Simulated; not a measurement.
The cell is ZnBr2 built on the fluorite prototype; cell and atoms were relaxed with r2SCAN. The symmetry is Fm-3m (No. 225, cubic); conventional cell a = 6.692 Å, 24.97 Å³ an atom. Zn is surrounded by 8 Br at 2.90 Å; Br is surrounded by 4 Zn at 2.90 Å.

```cif
data_structure
_symmetry_space_group_name_H-M 'P 1'
_symmetry_Int_Tables_number 1
_cell_length_a 4.7319
_cell_length_b 4.7319
_cell_length_c 4.7319
_cell_angle_alpha 60.000
_cell_angle_beta 60.000
_cell_angle_gamma 60.000
_cell_volume 74.92
loop_
_atom_site_label
_atom_site_type_symbol
_atom_site_fract_x
_atom_site_fract_y
_atom_site_fract_z
_atom_site_occupancy
Zn1 Zn 0.00000 0.00000 0.00000 1
Br1 Br 0.25000 0.25000 0.25000 1
Br2 Br 0.75000 0.75000 0.75000 1
```

4 runs of a PAW code on this cell differ in the functional (and in the settings that go with it). Levels are in eV from each run's valence top; v1 is the last filled band, c1 the first empty one.

Run A, mean stress 0.0 GPa (compression positive):

| point | v2 | v1 | c1 | c2 |
| --- | --- | --- | --- | --- |
| Γ | -1.18 | -1.18 | 0.19 | 4.59 |
| X | -0.35 | 0.00 | 1.37 | 5.63 |
| U | -0.86 | -0.12 | 2.02 | 6.88 |
| L | -2.12 | -2.12 | 2.84 | 6.95 |

Run B, mean stress 0.0 GPa (compression positive):

| point | v2 | v1 | c1 | c2 |
| --- | --- | --- | --- | --- |
| Γ | -1.25 | -1.25 | 0.69 | 5.11 |
| X | -0.38 | 0.00 | 1.99 | 6.05 |
| U | -0.93 | -0.13 | 2.68 | 7.38 |
| L | -2.30 | -2.30 | 3.54 | 7.56 |

Run C, mean stress -3.3 GPa (compression positive):

| point | v2 | v1 | c1 | c2 |
| --- | --- | --- | --- | --- |
| Γ | -1.17 | -1.17 | -0.64 | 3.94 |
| X | -0.33 | 0.00 | 0.79 | 4.69 |
| U | -0.84 | -0.12 | 1.44 | 5.98 |
| L | -2.09 | -2.09 | 2.28 | 6.20 |

Run D, mean stress +1.4 GPa (compression positive):

| point | v2 | v1 | c1 | c2 |
| --- | --- | --- | --- | --- |
| Γ | -1.15 | -1.15 | -0.38 | 4.12 |
| X | -0.33 | 0.00 | 0.99 | 4.94 |
| U | -0.83 | -0.12 | 1.61 | 6.19 |
| L | -2.06 | -2.06 | 2.42 | 6.37 |

Q: Match the runs to LDA, PBE, r2SCAN, HSE06.

A: A is r2SCAN, B is HSE06, C is LDA, D is PBE. In order of the gap: LDA none (overlap 0.64), PBE none (overlap 0.38), r2SCAN 0.19, HSE06 0.69 eV.

No spin polarisation and no zero-point or thermal motion; the cell was built from a prototype and may be hypothetical.

The runs are scalar-relativistic, without spin-orbit coupling.

The stress of a hybrid is loosely converged in these runs.

Where bands overlap, v1 and c1 are numbered by the electron count and aren't everywhere filled or empty.

Overlapping bands make a metal at that level, for which these meshes are coarse; small forces, stresses and energy differences are uncertain.

The meshes of the hybrids are coarse, so their gaps aren't converged to the digits shown.

Wall-clock times with 3 atoms in the input: LDA single point, 0.89 s; PBE band structure, 1.5 s; r2SCAN single point, 2.4 s; r2SCAN relaxation, 6.5 s; PBE relaxation, 7.3 s; HSE06 single point, 24 s. They ran on 2 threads (processor not recorded). Launch command: `dft run input.yaml --threads 2 --pin off --max-ram 2211MiB --backend cpu --events-out ev --progress --plain --runs-dir out`. The times give a sense of scale, and aren't a controlled comparison. The program was a development build.
